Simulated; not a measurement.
Method: DFT PBE, scalar-relativistic, plane waves, PAW. All cells share a 420 eV cutoff and Γ-centred k meshes spaced about 0.3 Å⁻¹ or finer (0.25 for metals, 2π included). No spin polarisation.

Temperature and zero-point effects are left out.

Two forms of TaF₄ were relaxed alike.

1. Space group Im-3m (No. 229), cubic, a = 4.839 Å. Ta is surrounded by 8 F at 2.10 Å; F has 2 Ta at 2.10 Å and 6 F at 2.42 Å.

2. Space group P4/mcc (No. 124), tetragonal, a = 6.090 Å, c = 5.160 Å. Ta is surrounded by 8 F at 2.11 Å and 2 Ta at 2.58 Å; F has 2 Ta at 2.11 Å and 2 F at 2.35 Å.

**Question.** Which is lower in energy, and by how much?

**Answer.** Cell 2 is lower, by 84 meV/atom. Cell 1 has space group Im-3m (No. 229), 11.3 Å³/atom and no gap on its mesh; cell 2 has space group P4/mcc (No. 124), 19.1 Å³/atom and no gap. Both come from trial cells of a structure search, whose lowest cell (Pbam, 17.3 Å³/atom) lies 61 meV/atom below the lower of the two.

Weakly bound directions are ill-defined at this level, which has no dispersion term (P4/mcc), and this can change margins and order among such cells. These runs have no spin–orbit coupling, which can matter for Ta. In Im-3m an odd number of electrons in the primitive cell allows no gap without spin; a larger cell or a magnetic state could open one. A magnetic state wasn't ruled out in cells without spin, among them P4/mcc. Trial moments fell under 0.15 μB along the way in Im-3m and P4/mcc; another start might hold them. Cells relaxed within their symmetry can be saddle points. Some structure types and database cells were kept out of the candidates from the start, so a known form may be missing.

Wall time of the runs with 5 to 10 atoms in the input, where recorded: PBE single point (4 runs), 4.5 to 30 s each; PBE cell relaxation (3 runs), 6.3 to 68 s each. They ran on one thread of Arm Neoverse V2. Launch command: `dft run input.yaml --threads 1 --pin off --max-ram 2560MiB --backend cpu --events-out ev --progress --plain --runs-dir out`. The times give a sense of scale, and aren't a controlled comparison. The hosts were shared, so the times are rough. The program was a development build.
